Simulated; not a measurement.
**A free layer of Nb2CCl2**

The task here is to estimate one member of a computed series from the others.

Method: DFT PBE+D3(BJ), scalar-relativistic, plane waves, PAW.

## The starting structure

The structure is trigonal, space group P-3m1 (No. 164). Conventional cell: a = 3.140 Å, b = 3.140 Å, c = 35.889 Å, α = 90.00°, β = 90.00°, γ = 120.00°. Around Nb (site symmetry 3m) lie 3 C at 2.22 Å and 3 Cl at 2.56 Å. C (site symmetry -3m) is surrounded by 6 Nb at 2.22 Å. Cl (site symmetry 3m) has 3 Nb at 2.56 Å as nearest neighbours.

Structure file:

```
CELL_PARAMETERS angstrom
3.14033 0.00000 0.00000
-1.57017 2.71961 0.00000
0.00000 0.00000 35.88908
ATOMIC_POSITIONS crystal
Nb 0.33333 0.66667 0.50928
Nb 0.66667 0.33333 0.43808
C 0.00000 0.00000 0.47368
Cl 0.00000 0.00000 0.55958
Cl 0.00000 0.00000 0.38779
```

This is the layer as relaxed in an earlier run (-11520.7926 eV a cell), work function 3.84 eV.

The first run:

input.yaml reads:

```yaml
crystal:
  lattice:
    - [3.2031384856, 0.0, 0.0]
    - [-1.6015692428, 2.7739993003, 0.0]
    - [0.0, 0.0, 35.8890763664]
  atoms:
    - { symbol: Nb, position: [0.3333333333, 0.6666666667, 0.5092826513] }
    - { symbol: Nb, position: [0.6666666667, 0.3333333333, 0.4380808209] }
    - { symbol: C, position: [0.0, 0.0, 0.4736817361] }
    - { symbol: Cl, position: [0.0, 0.0, 0.5595774938] }
    - { symbol: Cl, position: [0.0, 0.0, 0.3877859784] }
  periodic: [true, true, false]
basis:
  ecutwfc: 420
kpoints:
  mp_grid: { grid: [15, 15, 1] }
  band_path:
    path:
      - [0, 0, 0]
      - [0.5, 0, 0]
      - [0.333333333333, 0.333333333333, 0]
      - [0, 0, 0]
    npoints: 8
hamiltonian:
  xc: pbe
  dispersion: d3bj
scf:
  occupations: { method: gaussian, width: 0.1 }
output:
  forces: true
  stress: true
  eigenvalues: true
relax:
  adjacent_minimum: "off"
  f_tol: 0.01
  max_steps: 40
```

Among the steps run: Biaxial strain: +2 %; Biaxial strain: -2 %; Biaxial strain: +4 %; Biaxial strain: -4 %; Biaxial strain: +7 %.

One table of the session follows, with a row left open; its other results are not shown here.

It belongs to the step «The sheet under biaxial strain». 

| strain (%) | energy (meV/cell) | thickness (Å) |
| --- | --- | --- |
| -4 | 308.4 | 6.295 |
| -2 | 72.3 | 6.229 |
| 0 | 0.0 | 6.165 |
| +2 | 66.7 | 6.105 |
| +4 | ? | ? |
| +7 | 651.1 | 5.958 |

Estimate the missing values for strain (%) = +4.

Worked estimate for «energy (meV/cell)». A straight line through the neighbours (2, 66.7) and (7, 651.1) gives 66.7 + (651.1 − 66.7) × (4 − 2) / (7 − 2) = 300.5; a parabola fitted to 3 rows on both sides gives 228.9.

The run gave: energy (meV/cell): 243.2; thickness (Å): 6.051. In «energy (meV/cell)» the line misses by +57.3 and the parabola by -14.3.

To keep in mind: Warnings in the runs' records: stress scf threshold loose, slab cell height set.

Timing: 8 of the runs behind this (inputs of 5 atoms) needed 48 s to 1.9 min of wall time each (median 79 s), on one thread (processor not recorded). For example: PBE+D3(BJ) relaxation (5 runs), 60 to 91 s each; PBE+D3(BJ) single point, 90 s; PBE+D3(BJ) cell relaxation, 1.9 min. The times give a sense of scale, and aren't a controlled comparison. The program was a development build.
